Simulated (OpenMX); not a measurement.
Runs of OpenMX 3.8.5 on HfGe. Symmetry: Pm-3m, No. 221, cubic system. Conventional cell: a = 3.596 Å, b = 3.596 Å, c = 3.596 Å, α = 90.00°, β = 90.00°, γ = 90.00°. Hf (site symmetry m-3m) is surrounded by 8 Ge at 3.11 Å. Ge (site symmetry m-3m) has 8 Hf at 3.11 Å as nearest neighbours. The cell was built by a generator and needn't be a form met in nature.

```tsv
task	level	potentials or basis	spin	cell	SCF threshold	optimiser	force threshold	max steps of the ions	pressure (GPa)	moment (μB)
band structure	PBE	OpenMX 2013 PBE set, Hf7.0-s3p2d2f1, Ge7.0-s3p2d2, grid cutoff 400 Ry	off	as given	1e-08 Ha	-	-	-	-15.5	-
relaxation of cell and atoms	PBE	OpenMX 2013 PBE set, Hf7.0-s3p2d2f1, Ge7.0-s3p2d2, grid cutoff 400 Ry	off	relaxed from: as made, not relaxed: species swapped into the ZrPd type (Pm-3m, No. 221)	1e-08 Ha	RFC5	1.0e-3 Ha/bohr	30	0.2	-
band structure	LDA	OpenMX 2013 LDA set, Hf7.0-s3p2d2f1, Ge7.0-s3p2d2, grid cutoff 400 Ry	off	as given	1e-08 Ha	-	-	-	(a)	-
band structure	PBE	OpenMX 2013 PBE set, Hf7.0-s3p2d2f1, Ge7.0-s3p2d2, grid cutoff 400 Ry	non-collinear, zero start, SOC	as given	1e-07 Ha	-	-	-	-	0.00
band structure	PBE	OpenMX 2013 PBE set, Hf7.0-s3p2d2f1, Ge7.0-s3p2d2, grid cutoff 400 Ry	non-collinear, zero start	as given	1e-07 Ha	-	-	-	-	0.00
```

Alike in all rows: k mesh 5 × 5 × 5; smearing fermi-dirac 0.05 eV.

**Question.** Fill in the values left out.

**Answer.** (a) -20.7.

Caveats: the basis of atomic orbitals isn't converged, which shifts pressures, moduli and gaps; the energies along the path lack the entropy term of the smearing (some runs); total energies with and without spin-orbit coupling shouldn't be compared in this program (some runs).

Not every run made on this cell is shown here.

Wall times with 2 atoms in the input: PBE band structure with spin-orbit coupling, 3 min; PBE band structure (2 runs), 3 to 3.2 min each; LDA band structure, 3.2 min; PBE cell relaxation, 9.8 min. They ran on one thread of various Arm Neoverse and Intel Xeon processors. Launch command: `openmx HfGe.dat -nt 1 > HfGe.std`. The times give a sense of scale, and aren't a controlled comparison. The hosts were shared, so the times are rough.
